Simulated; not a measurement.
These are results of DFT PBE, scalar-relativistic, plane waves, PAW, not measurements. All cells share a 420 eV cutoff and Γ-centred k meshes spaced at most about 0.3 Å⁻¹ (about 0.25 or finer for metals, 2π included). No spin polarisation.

Temperature and zero-point effects are left out.

Task: Order these relaxed structures of Hf4N by energy, lowest first, with the energy over the lowest of them.
A.

```
CELL_PARAMETERS angstrom
-2.86325 2.86325 2.86325
2.86325 -2.86325 2.86325
2.86325 2.86325 -2.86325
ATOMIC_POSITIONS crystal
Hf 0.50000 0.50000 0.50000
Hf 0.50000 0.00000 0.00000
Hf 0.00000 0.00000 0.50000
Hf 0.00000 0.50000 0.00000
N 0.00000 0.00000 0.00000
```

B.

```
CELL_PARAMETERS angstrom
-2.24674 2.24674 4.59963
2.24674 -2.24674 4.59963
2.24674 2.24674 -4.59963
ATOMIC_POSITIONS crystal
Hf 0.00000 0.50000 0.50000
Hf 0.50000 0.00000 0.50000
Hf 0.24132 0.24132 0.00000
Hf 0.75869 0.75869 0.00000
N 0.00000 0.00000 0.00000
```

Result: B (0 meV/atom), A (981 meV/atom). Forms: B I4/mmm; A Im-3m. Counting Hf atoms around N (those within 1.25 times the shortest such distance or 1.15 times the sum of covalent radii): B has N 6; A has N 8. Both come from invented guesses.

These runs have no spin–orbit coupling, which can matter for Hf. A magnetic state wasn't ruled out in cells without spin, among them I4/mmm, Im-3m. Cells relaxed within their symmetry can be saddle points. Some candidate types were left out of the draw beforehand, so a known form may be missing.
